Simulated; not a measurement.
This is a single-point calculation with the program on Mg₃CdF₈ on the sites of the fluorite structure (relaxed group Cmmm); the level of theory is r2SCAN. The geometry is the r2SCAN minimum.

```yaml
crystal:
  lattice:
    - [3.5621955375, -5.0799741552, 0.0]
    - [3.5621955375, 5.0799741552, 0.0]
    - [0.0, 0.0, 3.5653880157]
  atoms:
    - { symbol: Mg, position: [0.0, 0.5, 0.0] }
    - { symbol: F, position: [0.3915460777, 0.1330330415, 0.5] }
    - { symbol: F, position: [0.1330330415, 0.3915460777, 0.5] }
    - { symbol: Mg, position: [0.5, 0.5, 0.5] }
    - { symbol: F, position: [0.8602686837, 0.1397313163, 0.0] }
    - { symbol: F, position: [0.6205171134, 0.3794828866, 0.0] }
    - { symbol: Cd, position: [0.0, 0.0, 0.5] }
    - { symbol: F, position: [0.3794828866, 0.6205171134, 0.0] }
    - { symbol: F, position: [0.1397313163, 0.8602686837, 0.0] }
    - { symbol: Mg, position: [0.5, 0.0, 0.0] }
    - { symbol: F, position: [0.8669669585, 0.6084539223, 0.5] }
    - { symbol: F, position: [0.6084539223, 0.8669669585, 0.5] }
kpoints:
  mp_grid: { grid: [4, 4, 8] }
  band_path:
    path:
      - [0.0, 0.0, 0.0]
      - [-0.5, 0.5, 0.0]
      - [-0.3729284806, 0.6270715194, 0.0]
      - [0.3729284806, 0.3729284806, 0.0]
      - [0.0, 0.0, 0.5]
      - [0.3729284806, 0.3729284806, 0.5]
      - [-0.3729284806, 0.6270715194, 0.5]
      - [-0.5, 0.5, 0.5]
      - [0.0, 0.5, 0.0]
      - [0.28125, 0.28125, -0.5]
    npoints: 1
hamiltonian:
  xc: r2scan
scf:
  occupations: { method: fixed }
  n_extra_bands: 7
output:
  forces: true
  stress: true
  eigenvalues: true
```

The output follows, shortened, with numbered blanks.
```
scf.n_extra_bands = 7 over 53 filled bands (N_el = 106.0): the run solves 60 bands
Functional definition: r2SCAN
Crystal: 12 atoms, lattice volume = 129.038 Å³
Basis set: ecut = 500 eV, 3303 PW (Γ)
Symmetry: 8 space group operations
Space group: Cmmm (ITA 65)
k-points: 35 of 128
SCF 1 converged in 7 iterations: F = -20542.540195 eV  dr2 = 5.13e-8
SCF converged after 7 iterations
Free energy (F): -20542.540195 eV
[1]
--- Forces (eV/Å), atoms counted from 1 ---
  atom   1  Mg      0.00000      0.00000      0.00000
  atom   2  F     -0.00131    -0.00079      0.00000
  atom   3  F     -0.00131      0.00079      0.00000
  atom   4  Mg      0.00000      0.00000      0.00000
  atom   5  F       0.00000    -0.00012      0.00000
  atom   6  F       0.00000      0.00092      0.00000
  atom   7  Cd      0.00000      0.00000      0.00000
  atom   8  F       0.00000    -0.00092      0.00000
  atom   9  F       0.00000      0.00012      0.00000
  atom  10  Mg      0.00000      0.00000      0.00000
  atom  11  F       0.00131    -0.00079      0.00000
  atom  12  F       0.00131      0.00079      0.00000
--- Stress (GPa, compression-positive) ---
[2]
--- Band table (eV; the first three rows and the last of 35) ---
[3]
```

The rows of the band table are 0: (0, 0, 0) = Γ, 1: (0, 0, 1/8), 2: (0, 0, 1/4), 34: (-1/2, -1/2, -1/2) = T.

Task: Give the withheld lines. They hold the Fermi energy and the band table, the stress.

Result:
```
[1]
Fermi energy:    4.397033 eV
[2]
        0.047988       0.000000       0.000000
        0.000000       0.049601       0.000000
        0.000000       0.000000       0.026205
  P = ⅓ Tr σ = 0.0413 GPa (0.413 kbar)
[3]
  k-point 0: bands = […, 3.5645, 3.6081, 3.6868, 4.1013, 4.2277, 4.3063, 10.0044, 14.6129, 14.9354, 15.6816, …]
  k-point 1: bands = […, 3.5840, 3.5937, 3.6394, 3.9528, 4.1872, 4.3055, 10.3377, 14.7375, 15.0926, 15.8874, …]
  k-point 2: bands = […, 3.6584, 3.7706, 3.8752, 3.9403, 4.1044, 4.2955, 11.1792, 14.9839, 15.5535, 16.3748, …]
  k-point 34: bands = […, 3.9724, 4.0640, 4.2304, 4.2343, 4.2777, 4.3057, 13.1290, 14.5279, 15.9789, 16.3952, …]
```
The trailing digits, and the zero of the energies, depend on the potentials and thresholds.

r2SCAN gives an indirect gap of 5.60 eV, from Z–A₀ (0.75 of the way from Z) to Γ; the least direct gap is 5.70 eV at Γ. Edges are sought over the mesh and the listed points. The mean stress is close to zero (0.04 GPa).

Task: It took 4.2 s on 1 × NVIDIA H100 80GB HBM3 with 2 threads of AMD EPYC 7R13 Processor (Zen 3), on a shared host, load about 1.1 per core. What peak of host memory did it reach?

Result: About 1.4 GiB.

No spin polarisation and no zero-point or thermal motion; the cell was built from a prototype and may be hypothetical.

The runs are scalar-relativistic, without spin-orbit coupling.
